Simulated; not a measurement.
Level of theory: DFT PBE, scalar-relativistic, plane waves, PAW. All cells share a 420 eV cutoff and Γ-centred k meshes spaced about 0.3 Å⁻¹ or finer (0.25 for metals, 2π included). No spin polarisation.

These are static total energies at zero pressure.

Two forms of ZrTa3N4 were relaxed alike.

A.

```yaml
crystal:
  lattice:
    - [-2.22735, 2.22735, 4.45992]
    - [2.22735, -2.22735, 4.45992]
    - [2.22735, 2.22735, -4.45992]
  atoms:
    - { symbol: Zr, position: [0.00000, 0.00000, 0.00000] }
    - { symbol: Ta, position: [0.25000, 0.75000, 0.50000] }
    - { symbol: Ta, position: [0.75000, 0.25000, 0.50000] }
    - { symbol: Ta, position: [0.50000, 0.50000, 0.00000] }
    - { symbol: N, position: [0.74636, 0.74636, 0.00000] }
    - { symbol: N, position: [0.25364, 0.25364, 0.00000] }
    - { symbol: N, position: [0.00000, 0.50000, 0.50000] }
    - { symbol: N, position: [0.50000, 0.00000, 0.50000] }
```

B.

```yaml
crystal:
  lattice:
    - [1.58046, 0.91248, 10.23780]
    - [-1.58046, 0.91248, 10.23780]
    - [0.00000, -1.82496, 10.23780]
  atoms:
    - { symbol: Zr, position: [0.00000, 0.00000, 0.00000] }
    - { symbol: Ta, position: [0.75157, 0.75157, 0.75157] }
    - { symbol: Ta, position: [0.50000, 0.50000, 0.50000] }
    - { symbol: Ta, position: [0.24843, 0.24843, 0.24843] }
    - { symbol: N, position: [0.37855, 0.37855, 0.37855] }
    - { symbol: N, position: [0.12633, 0.12633, 0.12633] }
    - { symbol: N, position: [0.62145, 0.62145, 0.62145] }
    - { symbol: N, position: [0.87367, 0.87367, 0.87367] }
```

Question: Which placement of the atoms is lower in energy, and by how much?

Answer: B is lower, by 16 meV/atom. The two share one framework of sites and differ in which element sits where. A has Zr and Ta ordered on rock salt sites, space group I4/mmm (No. 139), 11.1 Å³/atom and no gap on its mesh; B has Zr and Ta ordered on rock salt sites, space group R-3m (No. 166), 11.1 Å³/atom and no gap. Counting N atoms around Ta and Zr (those within 1.25 times the shortest such distance or 1.15 times the sum of covalent radii), A and B both have Zr 6, Ta 6. In A, around Zr lie 6 N at 2.23–2.26 Å and 12 Ta at 3.15 Å; Ta on a site of symmetry -4m2 is surrounded by 6 N at 2.23 Å, 8 Ta at 3.15 Å and 4 Zr at 3.15 Å; around N on a site of symmetry 4mm lie 5 Ta at 2.20–2.23 Å and 1 Zr at 2.26 Å; 2 more sites not described. In B, Zr has 6 N at 2.29 Å, 6 Zr at 3.16 Å and 6 Ta at 3.18 Å; Ta on a site of symmetry 3m has 6 N at 2.19–2.22 Å, 9 Ta at 3.10–3.16 Å and 3 Zr at 3.18 Å; N on its first site is surrounded by 3 Ta at 2.19 Å and 3 Zr at 2.29 Å; 2 more sites not described. Both come from trial cells of a structure search, whose lowest cell (P-6m2, 11.2 Å³/atom) lies 102 meV/atom below the lower of the two.

The k mesh leaves some 4 meV/atom of noise in the energy of each metallic cell. These runs have no spin–orbit coupling, which can matter for Ta. Trial moments fell under 0.15 μB along the way in I4/mmm and R-3m; another start might hold them. Cells relaxed within their symmetry can be saddle points.

Wall-clock times with 8 atoms in the input, where recorded: PBE single point (4 runs), 27 s each; PBE cell relaxation (3 runs), 1.8 to 5 min each. They ran on one thread of Intel Xeon Platinum 8259CL (Skylake/Cascade Lake). Launch command: `dft run input.yaml --threads 1 --pin off --max-ram 2560MiB --backend cpu --events-out ev --progress --plain --runs-dir out`. Each time covers all that its run computed. The hosts were shared with other jobs. The program was a development build.
